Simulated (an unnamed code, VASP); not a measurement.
## MgO: VASP beside the unnamed code

```
Mg O
1.0
     3.29452    0.00000    0.00000
    -1.64726    2.85314    0.00000
     0.00000    0.00000   28.00000
Mg O
1 1
Direct
  0.33333 0.66667 0.50000
  0.66667 0.33333 0.50000
```

The cell was built by a generator and needn't be a form met in nature.

Alike in both runs: functional PBE; dispersion D3(BJ); k mesh 9 × 9 × 1; occupations gaussian, width 0.02 eV; no spin polarisation.

The unnamed code relaxed the structure, and its values are those at the end. VASP's run is a single point on that final structure, the one shown.

```csv
,VASP,unnamed code
version,VASP 6.6.1,unnamed code
potentials or method,"VASP PAW PBE potentials, release 64 (Mg, O)","scalar-relativistic, plane waves, PAW"
plane-wave cutoff (eV),520,420
valence electrons in the cell,8,16
```

The unnamed code gave:

```
gap on the k mesh at the Fermi level (eV) : 3.40
least direct gap on the mesh (eV)         : 3.72
```

Question: Which values does VASP return?

Answer: gap on the k mesh at the Fermi level (eV): 3.38; least direct gap on the mesh (eV): 3.71.

The two sets of potentials don't hold the same shells in valence. The unnamed code warned: «structure_snapped_to_symmetry».

A hybrid or GW would open this gap; PBE tends to underestimate it.
